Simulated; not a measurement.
An input and the part of its output that reports the observables at the nuclei.

The cell is a measured structure from the Crystallography Open Database (COD), relaxed with PBE at fixed cell and then changed (volume scaled by 1.06, ions relaxed).

```yaml
crystal:
  lattice:
    - [4.9624556067, -4.5316691893, 0.0]
    - [4.9624556067, 4.5316691893, 0.0]
    - [-1.6048313695, 0.0, 4.7991188128]
  atoms:
    - { symbol: Zn, position: [0.8817661941, 0.1182338059, 0.25] }
    - { symbol: Zn, position: [0.1182338059, 0.8817661941, 0.75] }
    - { symbol: P, position: [0.8026296454, 0.6213520989, 0.237744952] }
    - { symbol: P, position: [0.3786479011, 0.1973703546, 0.262255048] }
    - { symbol: P, position: [0.1973703546, 0.3786479011, 0.762255048] }
    - { symbol: P, position: [0.6213520989, 0.8026296454, 0.737744952] }
    - { symbol: O, position: [0.3654658601, 0.3453087033, 0.0416940843] }
    - { symbol: O, position: [0.6546912967, 0.6345341399, 0.4583059157] }
    - { symbol: O, position: [0.6345341399, 0.6546912967, 0.9583059157] }
    - { symbol: O, position: [0.3453087033, 0.3654658601, 0.5416940843] }
    - { symbol: O, position: [0.9494512565, 0.8008825604, 0.3393443082] }
    - { symbol: O, position: [0.1991174396, 0.0505487435, 0.1606556918] }
    - { symbol: O, position: [0.0505487435, 0.1991174396, 0.6606556918] }
    - { symbol: O, position: [0.8008825604, 0.9494512565, 0.8393443082] }
    - { symbol: O, position: [0.893347171, 0.4041646751, 0.1810990094] }
    - { symbol: O, position: [0.5958353249, 0.106652829, 0.3189009906] }
    - { symbol: O, position: [0.106652829, 0.5958353249, 0.8189009906] }
    - { symbol: O, position: [0.4041646751, 0.893347171, 0.6810990094] }
kpoints:
  mp_grid: { grid: [4, 4, 5] }
scf:
  occupations: { method: fermi_dirac, width: 0.02 }
hamiltonian:
  xc: pbe
  pseudopotentials: { kind: paw }
output:
  forces: true
  stress: true
  populations: true
  efg:
    quadrupole_moments_barn: { Zn: 0.122, O: -0.02558 }
    contact_densities: true
relax:
  f_tol: 0.02
  max_steps: 60
```

```sh
dft run input.yaml --threads 1 --pin off --max-ram 3072MiB --backend cpu --events-out ev --progress --plain --runs-dir out
```

The run relaxes the ions first, and the block belongs to the relaxed positions.

Of the output, the block on the nuclei alone is shown; the set-up, the SCF iterations, energies, forces and stress are cut. One atom of each set with nearly equal values is shown.

```
--- PAW observables at the nuclei: V_zz in 10²¹ V/m², potentials from the cell's mean, atoms counted from 1 ---
  atom   1  Zn V_zz =    -3.059164   η = 0.0549   by run symmetry: allowed   C_q = -9.0244 MHz
            electrostatic potential = -3941.339435 V   contact ρ = 166576.329540 e/Å³
  atom   3  P  V_zz =    -7.033140   η = 0.2643   by run symmetry: allowed
            electrostatic potential = -1488.128208 V   contact ρ = 16007.679531 e/Å³
  atom   7  O  V_zz =   +14.607350   η = 0.3150   by run symmetry: allowed   C_q = -9.0350 MHz
            electrostatic potential = -619.100532 V   contact ρ = 2154.989839 e/Å³
  atom  11  O  V_zz =    +9.487402   η = 0.5246   by run symmetry: allowed   C_q = -5.8682 MHz
            electrostatic potential = -620.399151 V   contact ρ = 2156.785419 e/Å³
  atom  15  O  V_zz =   +10.482448   η = 0.1789   by run symmetry: allowed   C_q = -6.4836 MHz
            electrostatic potential = -620.730191 V   contact ρ = 2156.332099 e/Å³
```

The relaxation (7 steps) took 2.8 min of wall time (2.8 min of CPU time) and 0.68 GiB at its peak, on 1 thread of Arm Neoverse V2 (aarch64; 8 cores open to the job, memory cap 3.0 GiB, no GPU), a shared host with a load of 0.6 a core.
